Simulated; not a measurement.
# Mo3Se4: Electric field gradients

The cell is a COD entry, ions relaxed with PBE at fixed cell.

Space group R-3:H (No. 148); a = 9.5450, c = 11.2100 Å, γ = 120.00°.

| site | Wyckoff | site symmetry | x | y | z |
| --- | --- | --- | --- | --- | --- |
| Mo | 18f | 1 | 0.8288 | 0.8484 | 0.3944 |
| Se7 | 18f | 1 | 0.9615 | 0.6705 | 0.4181 |
| Se13 | 6c | 3. | 0.0000 | 0.0000 | 0.2138 |

One atom of each set is listed; the run and its k-mesh use a cell of 14 atoms with edges of 6.66, 6.66, 6.66 Å.

The numbers come from a DFT calculation (LDA, plane waves and PAW, scalar-relativistic, 420 eV cutoff, Γ-centred 6×6×6 k-points, Fermi–Dirac smearing 0.05 eV).

V_zz is the principal component of the electric field gradient with the largest magnitude, η = (V_xx − V_yy)/V_zz and C_Q = eQV_zz/h.

⁹⁵Mo: I = 5/2, Q = -22.00 mb. Quadrupole moments are those of Pyykkö's year-2017 table.

| site | atoms | first shell | V_zz (10²¹ V/m²) | η | C_Q (MHz) |
| --- | --- | --- | --- | --- | --- |
| Mo | 6 | 5 Se at 2.54–2.61 Å; also 4 Mo at 2.68–2.83 Å | 3.65 | 0.70 | -1.94 |
| Se7 | 6 | 4 Mo at 2.54–2.61 Å | -8.52 | 0.75 | – |
| Se13 | 2 | 3 Mo at 2.55 Å | -3.31 | 0.00 | – |

An axis of threefold or higher order runs through Se13, so V_zz lies along it and η is zero.

Se has no stable isotope with a ground-state quadrupole moment in the table, so no C_Q is given.

At this cell the LDA pressure is -5 GPa, so with LDA the cell would shrink if it were relaxed. The largest force is 0.5 eV/Å, so the atoms aren't at the calculated equilibrium and relaxing them would move these values. The run finds no gap above 0.1 eV (a metal, or nearly one), so the gradients can move by 10 % or more with the k-mesh. Without spin–orbit coupling (the program notes it for Mo) the gradients can shift by some per cent, and by up to a factor of two, as the program warns.

The run behind this (14 atoms in its input) needed 28 s of wall time on 4 threads of Intel Xeon Platinum 8259CL (Skylake/Cascade Lake), with a peak memory of 1.7 GiB. The command was `dft run input.yaml --threads 4 --pin off --max-ram 8192MiB --backend cpu --events-out ev --progress --plain --runs-dir out`. The host was shared, and the program was a development build.
